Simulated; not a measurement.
# Relaxing an invented Bi₂Pd₃Br structure

All numbers below come from DFT PBE, scalar-relativistic, plane waves, PAW. Cutoff 420 eV, Gaussian smearing, Γ-centred meshes. Cell and atoms relax first on a coarse mesh, the cell is then made exact in the group found at 0.06 to 0.08 Å, and last on a converged mesh; the steps can't lower the symmetry of their start. No spin polarisation.

The guess for Bi₂Pd₃Br was made by a generator: random cell by space group and Wyckoff sites (P6/mmm, No. 191). Its size is a rough estimate.

```
Bi Pd Br
1.0
     5.44258    0.00000    0.00000
    -2.72129    4.71341    0.00000
     0.00000    0.00000    6.06634
Bi Pd Br
2 3 1
Cartesian
  0.0000 3.1423 0.0000
  2.7213 1.5711 0.0000
  2.7213 0.0000 3.0332
  -1.3606 2.3567 3.0332
  1.3606 2.3567 3.0332
  0.0000 0.0000 3.0332
```

Energies over the elements count from the elements' standard structures at the same level, with no fitted energy shifts. The references include crystalline Br.

Problem. Where does the relaxation end?

Solution. The symmetry stays P6/mmm (No. 191). The volume per atom shrinks by 9.9 %, from 25.9 to 23.4 Å³. The shortest distance goes from 2.72 Å (Pd–Br and Pd–Pd) to 2.87 Å (Bi–Pd). The ratio c/a of the conventional cell changes by a factor of 0.70. Conventional cell: a = 5.928 Å, c = 4.609 Å. Around Bi lie 6 Pd at 2.87 Å and 3 Bi at 3.42 Å; around Pd lie 4 Bi at 2.87 Å, 2 Br at 2.96 Å and 4 Pd at 2.96 Å; Br is surrounded by 6 Pd at 2.96 Å.

```cif
data_structure
_symmetry_space_group_name_H-M 'P6/mmm'
_symmetry_Int_Tables_number 191
_cell_length_a 5.9283
_cell_length_b 5.9283
_cell_length_c 4.6091
_cell_angle_alpha 90.000
_cell_angle_beta 90.000
_cell_angle_gamma 120.000
_cell_volume 140.28
loop_
_atom_site_label
_atom_site_type_symbol
_atom_site_symmetry_multiplicity
_atom_site_Wyckoff_symbol
_atom_site_fract_x
_atom_site_fract_y
_atom_site_fract_z
_atom_site_occupancy
Bi1 Bi 2 c 0.33333 0.66667 0.00000 1
Pd1 Pd 3 g 0.50000 0.00000 0.50000 1
Br1 Br 1 b 0.00000 0.00000 0.50000 1
```

Problem. How does it come out in energy, and is it a metal?

Solution.

* Formation energy: −0.13 eV/atom
* Gap on the 6×6×8 mesh of the 6-atom cell: 0 eV (a metal)

The last run used Gaussian smearing of 0.10 eV. Spin–orbit coupling, which can matter for Bi, is left out. The reference form of Br is held partly by dispersion forces, which this level lacks. A structure relaxed within its symmetry needn't be a true minimum. Another cell of the same search, in Cm, lies 78 meV/atom lower, so this cell isn't the stable form at this level.

Wall times, where recorded: PBE single point (2 runs, 6 atoms), 28 to 30 s each on one thread; PBE cell relaxation (3 runs, 6 to 12 atoms), 80 s to 13 min each on 1 to 4 threads. They ran on Intel Xeon at 2.5 GHz (Skylake/Cascade Lake). Launch command of the longest: `dft run input.yaml --threads 4 --pin off --max-ram 10240MiB --backend cpu --events-out ev --progress --plain --runs-dir out`. Each time covers all that its run computed. The hosts were shared, and the program was a development build.
